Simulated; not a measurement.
An input:

```yaml
crystal:
  lattice:
    - [3.6966331259, 0.0, 0.0]
    - [-1.8483165629, 3.2013781955, 0.0]
    - [0.0, 0.0, 12.6439025296]
  atoms:
    - { symbol: Nd, position: [1.0, 0.0, 1.0], spin: 3.675 }
    - { symbol: Nd, position: [1.0, 0.0, 0.5], spin: 3.675 }
    - { symbol: Nd, position: [0.3333333333, 0.6666666667, 0.75], spin: -3.722 }
    - { symbol: Nd, position: [0.6666666667, 0.3333333333, 0.25], spin: -3.722 }
hamiltonian:
  xc: revpbe
  pseudopotentials:
    kind: paw
    paw:
      Nd: "pseudopotentials/Nd.paw"
basis:
  ecutwfc: 420
  fft_grid_basis: typed
kpoints:
  mp_grid: { grid: [13, 13, 4], shift: [0, 0, 0] }
magnetization:
  spin_polarized: true
scf:
  occupations: { method: fermi_dirac, width: 0.05 }
```

and its output:

```
band count auto-derived: 59 (N_el = 56.0; filled up to band 28; 43 by the electrons, moments and atoms)
Engine: dft, x86_64-unknown-linux-gnu
Pseudopotentials: kind: paw
Pseudopotential: Nd, paw, valence charge 14, recommended cutoff 420 eV (normal) 
Functional definition: revPBE
  parameter kappa = 1.245
  parameter beta = 0.06672455060314922
  exchange = pbe_x(kappa = kappa, mu = beta*pi^2/3)
  correlation = pbe_c(beta = beta)
Crystal: 4 atoms, lattice volume = 149.632 Å³
Basis set: ecut = 420 eV, 2947 PW (Γ)
Bands: 59, of which v1, the nominal top of the filled ones, is band 28 counted from 1 (27 counted from 0)
Symmetry: 24 space group operations
Space group: P63/mmc (ITA 194), of the structure as read, at distance tolerance 5.3e-5 Å
Magnetic group: BNS 194.263 (UNI 1493), of the structure as read, at distance tolerance 5.3e-5 Å
k-points: 63 of 676
Non-local potential: Nd, projectors of the file, l = 0: 3, l = 1: 2, l = 2: 2, l = 3: 3
PAW form: soft (Blöchl's): semilocal exchange-correlation on the pseudo side does not see the compensation charge
PAW frozen core: Nd, regenerated for the run's functional, and the local potential with it (the file was generated under x = pbe(κ = 0.804, μ = 0.2195149727645171), c = pbe(β = 0.06672455060314922))
PAW one-centre angular grid: Nd, 590 points (default); XC on 64 Gauss nodes
Initial density: superposition of atomic densities (chi_scale 0.1, normalization cell)
Starting moments: Σ|m| = 14.794 μB on 4 of 4 sites
Initial wavefunctions: pseudopotential atomic-orbital guess
Functional: x = revpbe(κ = 1.245, μ = 0.2195149727645171), c = pbe(β = 0.06672455060314922)
iter 1 solved again at ethr=9.11e-5 eV; its pass at ethr=3.10e-3 eV (dr2=5.10e-2 eV) is discarded
SCF iter   1: F=—  HF=-29347.302638 eV  |F-HF|=—  |Δ(HF+E_count)|=         —  Δρ=5.05e-2 (↑5.05e-2 ↓5.05e-2)  dr2=5.23e-2  dr2_m=3.48e0  M=-0.092 μB ∫|m|=14.489 μB  β_m=0.30  ethr=9.11e-5  ⟨swp⟩=3.2  Hψ=34577  notcnv=0
Mixer restart at iter 1: flushing history
spin=Collinear: Kerker preconditioning applied to the charge; magnetization (m = ρ↑ − ρ↓) channel mixes plain (no charge-response kernel on spin).
SCF iter   2: F=—  HF=-29348.926677 eV  |F-HF|=—  |Δ(HF+E_count)|=         —  Δρ=3.72e-2 (↑3.71e-2 ↓3.72e-2)  dr2=3.54e-2  dr2_m=1.86e0  M=-0.088 μB ∫|m|=14.655 μB  β_m=0.30  ethr=9.11e-5  ⟨swp⟩=2.0  Hψ=14741  notcnv=0
...
SCF converged after 3 iterations
Stability not told: the lowest value that the SCF's own minimisation read on its close, 6.5e-2 (residual 5.7e-3), is positive but too near zero to vouch for directions that it does not look along: no lower mode is shown, and none is ruled out
Magnetization: -0.0048 μB (27.9976 up, 28.0024 down)
Absolute magnetization: 15.7911 μB (∫|ρ↑−ρ↓|, with the PAW one-centre terms)
Spin contamination: 7.5243 ħ² per cell (⟨S²⟩ above its minimum at these occupations)
Per-site moments (μB) at R_I (Å): [(3.683209415712685, 1.524861164433636), (3.683209415712686, 1.524861164433636), (-3.688114870702286, 1.524861164433636), (-3.688114870702285, 1.524861164433636)]
Free energy (F): -29352.624137 eV
Harris-Foulkes:  -29352.624137 eV  (|F-HF|=8.39e-9)
Internal energy: -29352.526178 eV  (E = F + TS)
E sigma→0 (E₀):  -29352.575157 eV
Entropy (-TS):   -0.097959 eV (-24.490 meV/atom)
Fermi energy:    10.922486 eV
--- Per-component energies (eV) ---
  E_band       = -126.258479
  E_kinetic    = 1419.102490
  E_local      = -3260.313091  (includes V_loc(G=0)·N_el)
  E_nonlocal   = 221.347861
  E_hartree    = 1284.511525
  E_xc         = -887.144246
  E_vxc        = -954.095732  (∫ρ·V_xc dr)
  E_paw        = -23256.527289  (= ΣΔE_a)
  E_vpaw       = -121.322295  (= ΣTr[D̂ρ^β])
  E_aug_tail   = -0.000000  (compensation charges beyond the density's cutoff)
  E_ewald      = -4873.216255
  E_core_change = -0.287172  (= ΣΔE_core)
  E_smearing   = -0.097959  (= −TS)
  E_closure    = 0.000000  (closes the sum)
  Σ components = -29352.624137   (vs F -29352.624137, Δ=0.00e0)
--- Band table (eV; the first three rows and the last of 154) ---
  k-point 0 ↑: bands = ["-26.4425", "-26.4416", "-24.8011", "-24.7997", "-7.8338", "-7.7204", "-7.3165", "-7.3165", "-7.3151", "-7.3151", "-6.4695", "-6.3168", "-5.9934", "-5.9934", "-5.9913", "-5.9913", "7.2493", "8.2083", "8.9803", "9.4491", "10.5277", "10.5277", "10.5293", "10.5300", "10.5380", "10.5380", "10.6045", "10.7013", "11.5151", "11.5265", "11.5967", "11.5967", "11.6162", "11.6162", "11.6625", "12.2293", "12.5068", "12.5349", "12.5643", "12.5643", "12.5985", "12.5985", "12.8773", "12.9456", "13.0075", "13.0075", "13.0133", "13.0133", "13.1793", "13.1795", "13.3500", "13.3500", "13.6971", "13.6971", "13.7063", "13.7063", "13.7299", "13.7504", "13.7504"]
  k-point 1 ↑: bands = ["-26.4423", "-26.4417", "-24.8009", "-24.7999", "-7.8186", "-7.7386", "-7.3163", "-7.3163", "-7.3153", "-7.3153", "-6.4455", "-6.3378", "-5.9931", "-5.9931", "-5.9916", "-5.9916", "7.3442", "7.9754", "9.1489", "9.4292", "10.5292", "10.5292", "10.5293", "10.5298", "10.5365", "10.5365", "10.6222", "10.6910", "11.5118", "11.5239", "11.5993", "11.5993", "11.6132", "11.6132", "11.7629", "12.2872", "12.3280", "12.5462", "12.5707", "12.5707", "12.5948", "12.5948", "12.8783", "12.9147", "13.0077", "13.0077", "13.0230", "13.0230", "13.1769", "13.1786", "13.3761", "13.3761", "13.6039", "13.6039", "13.7145", "13.7145", "13.7341", "13.7532", "13.7599"]
  k-point 2 ↑: bands = ["-26.4420", "-26.4420", "-24.8004", "-24.8004", "-7.7801", "-7.7801", "-7.3158", "-7.3158", "-7.3158", "-7.3158", "-6.3902", "-6.3902", "-5.9923", "-5.9923", "-5.9923", "-5.9923", "7.6100", "7.6100", "9.3437", "9.3437", "10.5294", "10.5294", "10.5328", "10.5328", "10.5328", "10.5328", "10.6607", "10.6607", "11.5169", "11.5169", "11.6060", "11.6060", "11.6060", "11.6060", "12.0246", "12.0246", "12.4267", "12.4267", "12.5841", "12.5841", "12.5841", "12.5841", "12.8854", "12.8854", "13.0200", "13.0200", "13.0200", "13.0200", "13.1768", "13.1768", "13.4663", "13.4663", "13.4663", "13.4663", "13.7379", "13.7379", "13.7379", "13.7379", "13.7441"]
  k-point 76 ↓: bands = ["-26.3399", "-26.3398", "-24.7195", "-24.7195", "-7.9428", "-7.9289", "-7.8174", "-7.8107", "-7.5818", "-7.5748", "-6.6378", "-6.6171", "-6.5130", "-6.5020", "-6.3308", "-6.3022", "10.1735", "10.2412", "10.3323", "10.4278", "10.5135", "10.5321", "10.6229", "10.6825", "10.7794", "10.7821", "10.9229", "10.9883", "11.0266", "11.1089", "11.3322", "11.3513", "11.3816", "11.4395", "11.4444", "11.6340", "11.6454", "11.6904", "11.7652", "12.1446", "12.4486", "12.6356", "12.8326", "12.8638", "12.8911", "12.9247", "12.9506", "12.9852", "13.4317", "13.4384", "13.5649", "13.5784", "13.6443", "13.6737", "13.6962", "13.7095", "13.9247", "13.9853", "14.8549"]
```

With an open f shell the SCF can settle in more than one state.

Run time: the run behind this (4 atoms in its input) took 46 min on 4 threads (processor not recorded). The program was a development build.
